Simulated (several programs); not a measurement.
**Many methods on one cell: WS2 (2H monolayer)**

WS2 (2H monolayer), relaxed with r2SCAN in the unnamed code, was computed with several methods. The sheet's in-plane cell has a = 3.180 Å, b = 3.180 Å (γ = 120.0°), and its outermost atoms lie 3.12 Å apart along the normal. Around W lie 6 S at 2.41 Å; around S lie 3 W at 2.41 Å. Calculated for a static, non-magnetic cell.

```yaml
crystal:
  lattice:
    - [3.18031, 0.00000, 0.00000]
    - [-1.59016, 2.75423, 0.00000]
    - [0.00000, 0.00000, 30.83257]
  atoms:
    - { symbol: W, position: [0.33333, 0.66667, 0.29190] }
    - { symbol: S, position: [0.66667, 0.33333, 0.34248] }
    - { symbol: S, position: [0.66667, 0.33333, 0.24132] }
```
Two periodic directions, a and b.

Gaps and times are for a single point on this cell. Times are rough, from shared hosts (Arm Neoverse N1; Arm Neoverse V1; NVIDIA H100 80GB HBM3), and each method has its own mesh and cell size. PM7 (MOPAC), GFN1-xTB (tblite), GFN2-xTB (tblite) treat a cluster of cells at its zone centre, which samples few k points: where these miss a band edge, the gap comes out too large for that reason alone. Gaps from k meshes are read at a limited set of points (mesh, symmetry points, PBE's band edges), so each method's own least gap may be somewhat smaller. xTB and the PM methods were fitted mostly to molecules, and can miss a solid's gap by electronvolts. Minimal bases can be far off for gaps. Times of the plane-wave ladder aren't listed, since it ran on unlike processors and cards. GLLB-SC's gap includes the derivative discontinuity. d marks a direct gap, i an indirect one (no mark: not told apart).

```json
{"method": "GFN1-xTB (tblite)", "kind": "tight binding", "gap (eV)": "2.31", "atoms computed": "cluster", "processor time": "–"}
{"method": "GFN2-xTB (tblite)", "kind": "tight binding", "gap (eV)": "1.51", "atoms computed": "cluster", "processor time": "–"}
{"method": "light PBE (260 eV and a coarse mesh)", "kind": "light plane-wave", "gap (eV)": "1.79 i", "atoms computed": "3", "processor time": "3.8 s"}
{"method": "PBE/single zeta (GPAW)", "kind": "small basis", "gap (eV)": "1.38 i", "atoms computed": "3", "processor time": "–"}
{"method": "PBE", "kind": "semilocal", "gap (eV)": "1.81 d", "atoms computed": "3", "processor time": "–"}
{"method": "r2SCAN0", "kind": "hybrid", "gap (eV)": "3.02 d", "atoms computed": "3", "processor time": "–"}
{"method": "LDA", "kind": "semilocal", "gap (eV)": "1.79 d", "atoms computed": "3", "processor time": "–"}
{"method": "HSE06+SOC", "kind": "hybrid", "gap (eV)": "2.01 d", "atoms computed": "3", "processor time": "–"}
{"method": "r2SCAN", "kind": "semilocal", "gap (eV)": "1.90 i", "atoms computed": "3", "processor time": "–"}
{"method": "GLLB-SC (GPAW)", "kind": "model potential", "gap (eV)": "2.42", "atoms computed": "3", "processor time": "–"}
{"method": "PM7 (MOPAC)", "kind": "semi-empirical", "gap (eV)": "5.37", "atoms computed": "cluster", "processor time": "–"}
{"method": "PBE+SOC", "kind": "semilocal", "gap (eV)": "1.55 d", "atoms computed": "3", "processor time": "–"}
{"method": "HSE06", "kind": "hybrid", "gap (eV)": "2.29 d", "atoms computed": "3", "processor time": "–"}
{"method": "PBE0", "kind": "hybrid", "gap (eV)": "2.95 d", "atoms computed": "3", "processor time": "–"}
{"method": "Hartree-Fock", "kind": "exact exchange", "gap (eV)": "6.35 d", "atoms computed": "3", "processor time": "–"}
```

Against HSE06 (2.29 eV) and with closed or daggered gaps left aside, the nearest gap at the points sampled is that of GFN1-xTB (tblite) (+0.02 eV) and the farthest that of Hartree-Fock (+4.06 eV). HSE06 is only a yardstick of convenience, and nearness to it can be luck.

Only the rows marked +SOC include spin-orbit coupling.
